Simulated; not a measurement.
**zigzag SiC nanoribbon (N = 2, H edges): bands by functional and under strain**

Aim: is the zigzag SiC nanoribbon (N = 2, H edges) a metal or a semiconductor?

Method: DFT PBE, plane waves, PAW; relaxation of a wire's period, in the first sound run; inputs show where later runs differ.

**1. Starting point**

The cell holds 6 atoms: 2 H, 2 Si and 2 C. Cell: a = 13.070 Å, b = 7.000 Å, c = 3.100 Å, α = 90.0°, β = 90.0°, γ = 90.0°. Vacuum lies along a and b. The structure's axis is c.

**2. Relaxation of atoms and period**

Band widths follow the bond lengths, so the wire is relaxed first. The atoms and the third cell vector are free; the box across stays fixed as vacuum. Moments are seeded so that a magnetic state can form if it lies lower. A Fermi-Dirac smearing is set since the result may be a metal. The pressure printed is a third of the stress's trace over the whole box, vacuum included; only the stress along the axis is relaxed.

Contents of input.yaml:

```yaml
crystal:
  lattice:
    - [13.07, 0.0, 0.0]
    - [0.0, 7.0, 0.0]
    - [0.0, 0.0, 3.1003709455]
  atoms:
    - { symbol: H, position: [0.267788829, 0.5, 0.0] }
    - { symbol: Si, position: [0.376434583, 0.5, 0.0], spin: 0.5 }
    - { symbol: C, position: [0.6503443, 0.5, 0.0], spin: -0.5 }
    - { symbol: H, position: [0.732211171, 0.5, 0.0] }
    - { symbol: C, position: [0.444912012, 0.5, 0.5] }
    - { symbol: Si, position: [0.581866871, 0.5, 0.5] }
magnetization:
  spin_polarized: true
kpoints:
  mp_grid: { grid: [1, 1, 26] }
scf:
  occupations: { method: fermi_dirac, width: 0.05 }
hamiltonian:
  xc: pbe
relax:
  cell: { fix: [a, b, alpha, beta, gamma] }
  max_steps: 60
```

Launch:

```bash
$ dft run input.yaml --threads 8 --pin off --max-ram 16384MiB --backend cpu --events-out ev --progress --plain --runs-dir out
```

Numbers of over 12 decimals in the logs are rounded to 6 here.

The log of the run:

```text
Engine: dft, x86_64-unknown-linux-gnu
Pseudopotentials: kind: paw
Pseudopotential: H, paw, valence charge 1, recommended cutoff 420 eV (normal), H.paw
Pseudopotential: Si, paw, valence charge 4, recommended cutoff 420 eV (normal), Si.paw
Pseudopotential: C, paw, valence charge 4, recommended cutoff 420 eV (normal), C.paw
Functional definition: PBE
  parameter kappa = 0.804
  parameter beta = 0.066725
  exchange = pbe_x(kappa = kappa, mu = beta*pi^2/3)
  correlation = pbe_c(beta = beta)
Crystal: 6 atoms, lattice volume = 283.653 Å³
Basis set: ecut = 420 eV, 5551 PW (Γ), exchange–correlation on 180×96×48 points (8 copies of the dense FFT grid, shifted against one another)
Bands: 16, of which v1, the nominal top of the filled ones, is band 9 counted from 1 (8 counted from 0)
Symmetry: 4 space group operations
Space group: Pmm2 (ITA 25), of the structure as read, at distance tolerance 6.6e-5 Å
Magnetic group: BNS 25.57 (UNI 155), of the structure as read, at distance tolerance 6.6e-5 Å
k-points: 14 of 26
Non-local potential: H, projectors of the file, l = 0: 2, l = 1: 1
Non-local potential: Si, projectors of the file, l = 0: 2, l = 1: 2, l = 2: 2
Non-local potential: C, projectors of the file, l = 0: 2, l = 1: 2, l = 2: 1
PAW form: soft (Blöchl's): semilocal exchange-correlation on the pseudo side does not see the compensation charge
PAW one-centre angular grid: H, 110 points (default); XC on 64 Gauss nodes
PAW one-centre angular grid: Si, 110 points (default); XC on 64 Gauss nodes
PAW one-centre angular grid: C, 110 points (default); XC on 64 Gauss nodes
Initial density: superposition of atomic densities (neutral atoms: chi_scale 0, normalization atom)
Starting moments: Σ|m| = 1 μB on 2 of 6 sites
Starting magnetic order: compensated ferrimagnet; no operation exchanges its spin sublattices
Initial wavefunctions: pseudopotential atomic-orbital guess
Functional: x = pbe(κ = 0.804, μ = 0.219515), c = pbe(β = 0.066725)
SCF iter   1: F=—  HF=-1809.723691 eV  |F-HF|=—  |Δ(HF+E_count)|=         —  Δρ=3.93e-2 (↑3.93e-2 ↓3.43e-2)  dr2=2.28e1  dr2_m=8.20e-2  M=0.000 μB ∫|m|=0.182 μB  β_m=0.30  ethr=3.10e-3  ⟨swp⟩=9.1  Hψ=3513  notcnv=0  defer=1
preconditioner: auto → Resta (q_TF=auto, 1.723 Å⁻¹)  ε∞=1.6  [insulator: Δε(μ)=3.897 eV  Ē_g=12.482 eV  σ=0.050 eV  W_gap=1.00  n_scr=20 (ndim 8)  ℏωp=9.4 eV  f_vac=0.548  D(μ)=0.00/eV (n_scr^D=0)  ε∞_Penn≈1.6  vacuum switching on, ρ_ref=1.1e-2 e/Å³]
spin=Collinear: Resta preconditioning applied to the charge; magnetization (m = ρ↑ − ρ↓) channel mixes plain (no charge-response kernel on spin).
SCF iter   2: F=—  HF=-1803.990492 eV  |F-HF|=—  |Δ(HF+E_count)|=    5.73e0  Δρ=1.57e-2 (↑1.57e-2 ↓1.43e-2)  dr2=2.60e0  dr2_m=3.90e-2  M=-0.000 μB ∫|m|=0.192 μB  β_m=0.30  ethr=3.10e-3  ⟨swp⟩=4.2  Hψ=1354  notcnv=0  defer=76
SCF iter   3: F=—  HF=-1803.379719 eV  |F-HF|=—  |Δ(HF+E_count)|=   6.11e-1  Δρ=9.21e-3 (↑8.37e-3 ↓9.21e-3)  dr2=6.75e-1  dr2_m=1.50e-2  M=-0.000 μB ∫|m|=0.249 μB  β_m=0.30  ethr=3.10e-3  ⟨swp⟩=3.4  Hψ=1166  notcnv=0  defer=44
SCF iter   4: F=—  HF=-1803.402668 eV  |F-HF|=—  |Δ(HF+E_count)|=   2.29e-2  Δρ=6.36e-3 (↑6.36e-3 ↓2.74e-3)  dr2=7.94e-1  dr2_m=1.40e-2  M=-0.000 μB ∫|m|=0.132 μB  β_m=0.30  ethr=3.10e-3  ⟨swp⟩=4.0  Hψ=1280  notcnv=0  defer=44
SCF iter   5: F=—  HF=-1803.263892 eV  |F-HF|=—  |Δ(HF+E_count)|=   1.39e-1  Δρ=3.48e-3 (↑3.48e-3 ↓1.33e-3)  dr2=2.15e-1  dr2_m=7.64e-3  M=0.000 μB ∫|m|=0.114 μB  β_m=0.30  ethr=3.10e-3  ⟨swp⟩=1.1  Hψ=677  notcnv=0  defer=44
SCF iter   6: F=—  HF=-1803.220950 eV  |F-HF|=—  |Δ(HF+E_count)|=   4.29e-2  Δρ=1.43e-3 (↑1.43e-3 ↓1.27e-3)  dr2=7.89e-3  dr2_m=3.85e-3  M=0.000 μB ∫|m|=0.108 μB  β_m=0.30  ethr=1.19e-3  ⟨swp⟩=3.6  Hψ=692  notcnv=0  defer=46
SCF iter   7: F=—  HF=-1803.222918 eV  |F-HF|=—  |Δ(HF+E_count)|=   1.97e-3  Δρ=1.05e-3 (↑1.05e-3 ↓8.60e-4)  dr2=1.03e-3  dr2_m=2.21e-3  M=0.000 μB ∫|m|=0.095 μB  β_m=0.30  ethr=4.38e-5  ⟨swp⟩=2.4  Hψ=895  notcnv=0  defer=44
SCF iter   8: F=—  HF=-1803.224078 eV  |F-HF|=—  |Δ(HF+E_count)|=   1.16e-3  Δρ=7.91e-4 (↑6.67e-4 ↓7.91e-4)  dr2=4.75e-4  dr2_m=1.33e-3  M=0.000 μB ∫|m|=0.083 μB  β_m=0.30  ethr=5.71e-6  ⟨swp⟩=2.3  Hψ=620  notcnv=0  defer=44
Mixer restart at iter 8: flushing history
spin-set hold released at iteration 8 (site moments contracting): the magnetisation degrees of freedom join the quasi-Newton model from the next iteration; the mixer history was flushed
SCF iter   9: F=—  HF=-1803.224780 eV  |F-HF|=—  |Δ(HF+E_count)|=   7.02e-4  Δρ=6.22e-4 (↑6.22e-4 ↓5.57e-4)  dr2=1.16e-4  dr2_m=8.82e-4  M=0.000 μB ∫|m|=0.070 μB  β_m=0.56  ethr=2.64e-6  ⟨swp⟩=2.2  Hψ=570  notcnv=0  defer=44
SCF iter  10: F=—  HF=-1803.225736 eV  |F-HF|=—  |Δ(HF+E_count)|=   9.56e-4  Δρ=4.38e-4 (↑2.75e-4 ↓4.38e-4)  dr2=2.41e-4  dr2_m=3.25e-4  M=0.000 μB ∫|m|=0.050 μB  β_m=0.74  ethr=6.46e-7  ⟨swp⟩=2.6  Hψ=696  notcnv=0  defer=44
SCF iter  11: F=—  HF=-1803.226357 eV  |F-HF|=—  |Δ(HF+E_count)|=   6.21e-4  Δρ=1.23e-4 (↑1.23e-4 ↓8.22e-5)  dr2=3.95e-5  dr2_m=2.34e-5  M=0.000 μB ∫|m|=0.017 μB  β_m=0.75  ethr=6.46e-7  ⟨swp⟩=3.0  Hψ=808  notcnv=0  defer=44
SCF iter  12: F=—  HF=-1803.226437 eV  |F-HF|=—  |Δ(HF+E_count)|=   7.99e-5  Δρ=5.90e-5 (↑5.89e-5 ↓5.90e-5)  dr2=1.39e-5  dr2_m=7.58e-6  M=0.000 μB ∫|m|=0.009 μB  β_m=0.80  ethr=2.20e-7  ⟨swp⟩=2.1  Hψ=668  notcnv=0  defer=44
SCF iter  13: F=—  HF=-1803.226458 eV  |F-HF|=—  |Δ(HF+E_count)|=   2.08e-5  Δρ=4.18e-5 (↑2.13e-5 ↓4.18e-5)  dr2=1.13e-5  dr2_m=1.30e-6  M=0.000 μB ∫|m|=0.004 μB  β_m=0.63  ethr=7.71e-8  ⟨swp⟩=2.1  Hψ=680  notcnv=0  defer=44
SCF iter  14: F=—  HF=-1803.226459 eV  |F-HF|=—  |Δ(HF+E_count)|=   1.12e-6  Δρ=8.66e-6 (↑8.66e-6 ↓8.65e-6)  dr2=1.30e-7  dr2_m=1.85e-7  M=0.000 μB ∫|m|=0.001 μB  β_m=0.77  ethr=6.26e-8  ⟨swp⟩=2.5  Hψ=668  notcnv=0  defer=44
SCF iter  15: F=—  HF=-1803.226460 eV  |F-HF|=—  |Δ(HF+E_count)|=   6.50e-7  Δρ=3.03e-6 (↑2.14e-6 ↓3.03e-6)  dr2=1.09e-8  dr2_m=1.62e-8  M=0.000 μB ∫|m|=0.000 μB  β_m=0.82  ethr=5.56e-10  ⟨swp⟩=5.0  Hψ=1519  notcnv=0
SCF iter  16: F=—  HF=-1803.226460 eV  |F-HF|=—  |Δ(HF+E_count)|=   4.84e-8  Δρ=8.48e-7 (↑8.48e-7 ↓4.75e-7)  dr2=1.87e-9  dr2_m=9.67e-10  M=0.000 μB ∫|m|=0.000 μB  β_m=0.82  ethr=6.05e-11  ⟨swp⟩=4.0  Hψ=1308  notcnv=0
SCF iter  17: F=—  HF=-1803.226460 eV  |F-HF|=—  |Δ(HF+E_count)|=   1.56e-9  Δρ=1.93e-7 (↑1.81e-7 ↓1.93e-7)  dr2=2.55e-11  dr2_m=8.66e-11  M=0.000 μB ∫|m|=0.000 μB  β_m=0.91  ethr=1.04e-11  ⟨swp⟩=3.3  Hψ=1083  notcnv=0
[...]
the starting moments were not kept: the SCF closed with an absolute magnetisation of 1.1e-5 μB, where they sum to 1 μB in size (2 sites). That is at most 0.1 of that sum. Measured as dr2_m measures the in/out step, that magnetisation stands 1.3e-11 eV from none, at or under the dr2_threshold of 6.0e-7 eV: it is no larger than a step whose dr2_m would equal this threshold.
SCF 3 converged in 9 iterations: F = -1803.389216 eV  dr2 = 5.31e-11
  greatest PAW one-centre occupation: 0.653 electrons in one spin orbital (limit 2), on the C atom at site 2 (counted from 0), in its partial waves of l = 0
relax step   3: F+E_penalty+E_count = -1803.38921587 eV  Δ(F+E_penalty+E_count) = -3.530e-2 eV  max|allowed force component| = 9.593e-2 eV/Å  Δτ_max = 0.0250 Å  P = +0.156 GPa  Ω = 284.782 Å³  energy of the carried Pulay correction = -3.892e-4 eV  fix = [a, b, alpha, beta, gamma]  reactions: a +0.020, b +0.250 GPa  (9 SCF iters, dr2 threshold 6.00e-7 eV, accepted)
[...]
relax step   4: F+E_penalty+E_count = -1803.38967447 eV  Δ(F+E_penalty+E_count) = -4.586e-4 eV  max|allowed force component| = 8.019e-3 eV/Å  Δτ_max = 0.0046 Å  P = +0.085 GPa  Ω = 285.322 Å³  energy of the carried Pulay correction = -5.748e-4 eV  fix = [a, b, alpha, beta, gamma]  reactions: a +0.013, b +0.249 GPa  (8 SCF iters, dr2 threshold 5.75e-7 eV, accepted)
Initial wavefunctions: pseudopotential atomic-orbital guess (no wavefunctions were taken with the density)
iter 1 solved again at ethr=2.72e-6 eV; its pass at ethr=3.10e-3 eV (dr2=4.90e-4 eV) is discarded
SCF iter   1: F=—  HF=-1803.390018 eV  |F-HF|=—  |Δ(HF+E_count)|=         —  Δρ=1.34e-5 (↑1.34e-5 ↓1.34e-5)  dr2=1.18e-7  dr2_m=2.73e-11  M=-0.000 μB ∫|m|=0.000 μB  β_m=0.30  ethr=2.72e-6  ⟨swp⟩=3.2  Hψ=4606  notcnv=0
eigensolver tolerance schedule: the retry pair's looser diagonalisation over-reported the residual by 4136.31 of it (diagonalisation noise at an unbounded share of the residual, at the tolerance the schedule requests for it); recorded, not acted on — ethr = c·dr2/N_el stays at c = 1.0e-1
preconditioner: auto → Resta (q_TF=auto, 1.721 Å⁻¹)  ε∞=1.8  [insulator: Δε(μ)=0.957 eV  Ē_g=10.320 eV  σ=0.050 eV  W_gap=1.00  n_scr=20 (ndim 8)  ℏωp=9.3 eV  f_vac=0.619  D(μ)=0.00/eV (n_scr^D=0)  ε∞_Penn≈1.8  vacuum switching on, ρ_ref=7.7e-3 e/Å³]
spin=Collinear: Resta preconditioning applied to the charge; magnetization (m = ρ↑ − ρ↓) channel mixes plain (no charge-response kernel on spin).
SCF iter   2: F=—  HF=-1803.390123 eV  |F-HF|=—  |Δ(HF+E_count)|=   1.05e-4  Δρ=9.35e-6 (↑9.34e-6 ↓9.35e-6)  dr2=4.96e-8  dr2_m=1.81e-11  M=-0.000 μB ∫|m|=0.000 μB  β_m=0.51  ethr=6.58e-10  ⟨swp⟩=3.7  Hψ=978  notcnv=0
SCF iter   3: F=—  HF=-1803.390261 eV  |F-HF|=—  |Δ(HF+E_count)|=   1.38e-4  Δρ=2.67e-6 (↑2.67e-6 ↓2.67e-6)  dr2=9.28e-9  dr2_m=4.92e-12  M=-0.000 μB ∫|m|=0.000 μB  β_m=0.51  ethr=2.76e-10  ⟨swp⟩=2.3  Hψ=712  notcnv=0
SCF iter   4: F=—  HF=-1803.390280 eV  |F-HF|=—  |Δ(HF+E_count)|=   1.88e-5  Δρ=7.32e-7 (↑7.32e-7 ↓7.30e-7)  dr2=1.62e-9  dr2_m=1.85e-12  M=-0.000 μB ∫|m|=0.000 μB  β_m=0.59  ethr=5.16e-11  ⟨swp⟩=2.5  Hψ=723  notcnv=0
SCF iter   5: F=—  HF=-1803.390291 eV  |F-HF|=—  |Δ(HF+E_count)|=   1.10e-5  Δρ=2.23e-7 (↑2.22e-7 ↓2.23e-7)  dr2=5.48e-10  dr2_m=6.64e-13  M=-0.000 μB ∫|m|=0.000 μB  β_m=0.60  ethr=8.98e-12  ⟨swp⟩=3.1  Hψ=838  notcnv=0
SCF iter   6: F=—  HF=-1803.390291 eV  |F-HF|=—  |Δ(HF+E_count)|=   7.58e-8  Δρ=8.71e-8 (↑8.71e-8 ↓8.44e-8)  dr2=6.41e-11  dr2_m=2.67e-13  M=-0.000 μB ∫|m|=0.000 μB  β_m=0.68  ethr=3.04e-12  ⟨swp⟩=2.0  Hψ=682  notcnv=0
SCF iter   7: F=-1803.390291 eV  HF=-1803.390291 eV  |F-HF|=1.13e-10  |Δ(HF+E_count)|=  7.14e-11  Δρ=2.57e-8 (↑1.85e-8 ↓2.57e-8)  dr2=7.16e-12  dr2_m=5.71e-14  M=-0.000 μB ∫|m|=0.000 μB  ethr=1.00e-12  ⟨swp⟩=5.0  Hψ=1355  notcnv=0
the starting moments were not kept: the SCF closed with an absolute magnetisation of 6.3e-7 μB, where they sum to 1 μB in size (2 sites). That is at most 0.1 of that sum. Measured as dr2_m measures the in/out step, that magnetisation stands 4.4e-14 eV from none, at or under the dr2_threshold of 6.0e-11 eV: it is no larger than a step whose dr2_m would equal this threshold.
SCF 5 converged in 7 iterations: F = -1803.390291 eV  dr2 = 7.16e-12
relax step   5: F+E_penalty+E_count = -1803.39029101 eV  Δ(F+E_penalty+E_count) = -6.165e-4 eV  max|allowed force component| = 8.336e-3 eV/Å  Δτ_max = 0.0000 Å  P = +0.086 GPa  Ω = 285.322 Å³  fix = [a, b, alpha, beta, gamma]  reactions: a +0.011, b +0.250 GPa  stress off target by 2.22e-3 GPa on what of the cell is left free  SCF on the basis re-selected at this cell (its energy is not comparable with the rows above)  (7 SCF iters)
basis re-selected at this cell: Δ(F+E_penalty+E_count) = -6.165e-4 eV, ΔP = +0.001 GPa vs the last step (what re-selecting the basis moved, of the pressure what is left beyond the Pulay correction that the steps carried, after the strain that the cell walked since its last selection, with what the two solves' SCF thresholds leave and, on support functions, any second-order correction that the steps lacked; it is no m [...]
SCF converged after 7 iterations
Magnetization: -0.0000 μB (9.0000 up, 9.0000 down)
Absolute magnetization: 0.0000 μB (∫|ρ↑−ρ↓|, with the PAW one-centre terms)
Spin contamination: 0.0000 ħ² per cell (⟨S²⟩ above its minimum at these occupations)
Per-site moments (μB) at R_I (Å): [(1.7477037866244535e-8, 0.616209), (-1.585787132112797e-8, 0.616209), (4.0446864811511934e-8, 0.451030), (-6.1162683134851255e-9, 0.451030), (8.929677835752964e-8, 0.729274), (-2.203730125974303e-8, 0.724470)]
Free energy (F): -1803.390291 eV
Harris-Foulkes:  -1803.390291 eV  (|F-HF|=1.13e-10)
Internal energy: -1803.390274 eV  (E = F + TS)
E sigma→0 (E₀):  -1803.390283 eV
Entropy (-TS):   -0.000017 eV (-0.003 meV/atom)
Fermi energy:    -1.603929 eV
--- Per-component energies (eV) ---
  E_band       = -147.529354
  E_kinetic    = 288.337773
  E_local      = -1967.352408  (includes V_loc(G=0)·N_el)
  E_nonlocal   = 109.124619
  E_hartree    = 838.129812
  E_xc         = -223.575836
  E_vxc        = -234.239780  (∫ρ·V_xc dr)
  E_paw        = -1225.222159  (= ΣΔE_a)
  E_vpaw       = -19.656596  (= ΣTr[D̂ρ^β])
  E_aug_tail   = -0.002515  (compensation charges beyond the density's cutoff)
  E_ewald      = 377.170441
  E_smearing   = -0.000017  (= −TS)
  E_closure    = 0.000000  (closes the sum)
  Σ components = -1803.390291   (vs F -1803.390291, Δ=0.00e0)
--- Forces (eV/Å), atoms counted from 1 ---
  atom   1  H     -0.00567134    -0.00000000     0.00000000
  atom   2  Si     0.00093224    -0.00000000    -0.00000000
  atom   3  C      0.00833551    -0.00000000    -0.00000000
  atom   4  H     -0.00034178    -0.00000000     0.00000000
  atom   5  C     -0.00449830    -0.00000000     0.00000000
  atom   6  Si     0.00123976    -0.00000000    -0.00000000
  max |Σ_I F_I| component: 3.92e-6 eV/Å
--- Stress (GPa, compression-positive) ---
        0.011458      -0.000000      -0.000000
       -0.000000       0.250176       0.000000
       -0.000000       0.000000      -0.002216
  P = ⅓ Tr σ = 0.0865 GPa (0.865 kbar)
--- Relaxed structure (4 steps of the walk, 4 accepted, 1 SCFs on fresh bases) ---
  F+E_penalty+E_count = -1803.39029101 eV   max|allowed force component| = 8.336e-3 eV/Å   (the final SCF, on the basis selected at the relaxed cell)
  cell:  # Å, volume = 285.3219 Å³
    - [13.07, 0, 0]
    - [0, 7.0, 0]
    - [0, 0, 3.118613]
  atoms:
    - { symbol: H, position: [0.266161, 0.500000, 3.810131075583644e-19] }
    - { symbol: Si, position: [0.380456, 0.500000, -9.410796124238004e-19] }
    - { symbol: C, position: [0.646971, 0.500000, 7.89334563287884e-19] }
    - { symbol: H, position: [0.730629, 0.500000, 3.70276668877922e-19] }
    - { symbol: C, position: [0.444203, 0.500000, 0.500000] }
    - { symbol: Si, position: [0.585138, 0.500000, 0.500000] }
```

It took 7.5 s on 8 threads of Intel Xeon Platinum 8559C (Emerald Rapids), shared host; peak memory 0.75 GiB.

Relaxation path:

```csv
step,energy less that of the first step (eV),largest force component (eV/Å),pressure (GPa),volume (Å³)
1,0.0000,2.3318,0.20,283.65
2,-0.1275,1.2242,0.02,285.63
3,-0.1628,0.0959,0.16,284.78
4,-0.1632,0.0080,0.09,285.32
5*,-0.1638,0.0083,0.09,285.32
```

Relaxation steps marked * repeat the geometry before them on a plane-wave basis chosen anew for their cell, so energy and pressure can jump there.

The run keeps the 4 symmetry operations that it works with, so distortions that break them were not tested.

```
cell as run  before  after  change
      c (Å)   3.100  3.119  +0.6 %
```

The atoms that moved most (Å, along periodic axes as changes of fractional coordinates times the final cell, across vacuum about the mean position):

```csv
atom,dx,dy,dz,length
Si2,0.053,0.000,0.000,0.053
C3,-0.044,0.000,0.000,0.044
Si6,0.043,0.000,0.000,0.043
H1,-0.021,0.000,0.000,0.021
H4,-0.021,0.000,0.000,0.021
C5,-0.009,0.000,0.000,0.009
```

Final coordinates:

```xyz
6
Lattice="13.0700 0.0000 0.0000 0.0000 7.0000 0.0000 0.0000 0.0000 3.1186" Properties=species:S:1:pos:R:3
H     3.4787    3.5000    0.0000
Si    4.9726    3.5000    0.0000
C     8.4559    3.5000    0.0000
H     9.5493    3.5000    0.0000
C     5.8057    3.5000    1.5593
Si    7.6478    3.5000    1.5593
```

Numbers from this step:

| Item | Value |
| --- | --- |
| cell length along the wire | 3.119 Å |

The cell's length comes to 3.119 Å with no moment.

[end of part 1 of 3]

[Logs are printed without paths, hosts, clocks, repeated set-up lines and the standing remarks that a program may print on its own settings, such as how far it seeks lower states.]

[Hosts, paths, dates, database ids (printed as entryN), source tags and the programs' standing remarks are cut or masked in the printed files.]
